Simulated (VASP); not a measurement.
Wanted: the native input for a VASP 6.6.1 run.

* Task: relaxation of cell and atoms
* Functional: PBE
* Potentials or basis: VASP PAW PBE potentials, release 64 (Mn_pv)
* Cutoff: 600 eV
* k mesh: 9 × 9 × 9
* Occupations: gaussian, width 0.1 eV
* Spin: collinear spin, typed start
* Starting moments: [1.17] μB
* Dipole correction: no
* Further INCAR settings: ALGO = Fast; EDIFF = 1e-07; IBRION = 2; EDIFFG = -0.04; NSW = 90; ISIF = 3

The structure of Mn lies in POSCAR:

```
Mn
1.0
    1.4096183233      0.8138435184      1.8202812170
   -1.4096183233      0.8138435184      1.8202812170
    0.0000000000     -1.6276870368      1.8202812170
Mn
1
Direct
    0.0000000000      0.0000000000      0.0000000000
```

The cell was built by a generator and needn't be a form met in nature.

One way to write it, as run:

INCAR

```
ALGO = Fast
EDIFF = 1E-7
EDIFFG = -0.04
ENCUT = 600
GGA = PE
IBRION = 2
ISIF = 3
ISMEAR = 0
ISPIN = 2
LASPH = T
LCHARG = F
LMAXMIX = 4
LORBIT = 11
LREAL = F
LWAVE = F
MAGMOM = 1.17
NELM = 150
NSW = 90
PREC = Accurate
SIGMA = 0.1
```

KPOINTS

```
k-points
0
Gamma
  9 9 9
```

Potentials or basis: VASP PAW PBE potentials, release 64 (Mn_pv).

Launch:

```sh
$ cat potpaw_PBE.64/Mn_pv/POTCAR > POTCAR
$ mpirun -np 1 vasp_std > vasp.out
```

Results of the run:

```json
{"Relaxed volume": "10.73 Å³/atom", "Relaxed cell": "a = 2.476 Å, b = 2.476 Å, c = 2.476 Å, α = 59.99°, β = 59.99°, γ = 59.99°", "Space group after relaxing (to 0.05 Å)": "Fm-3m (No. 225)", "Energy gained by relaxing": "366.4 meV/atom", "Ionic steps": "9", "Pressure after relaxing": "0.1 GPa", "Band gap on the k mesh": "none (metal or under the smearing width)", "Net moment": "0.00 μB per cell", "Valence electrons inside the program's atomic spheres": "Mn 11.99"}
```

It took 2 min on 1 thread of Intel(R) Xeon(R) Platinum 8488C (Sapphire Rapids), with other jobs on the host, peak memory 0.15 GiB.
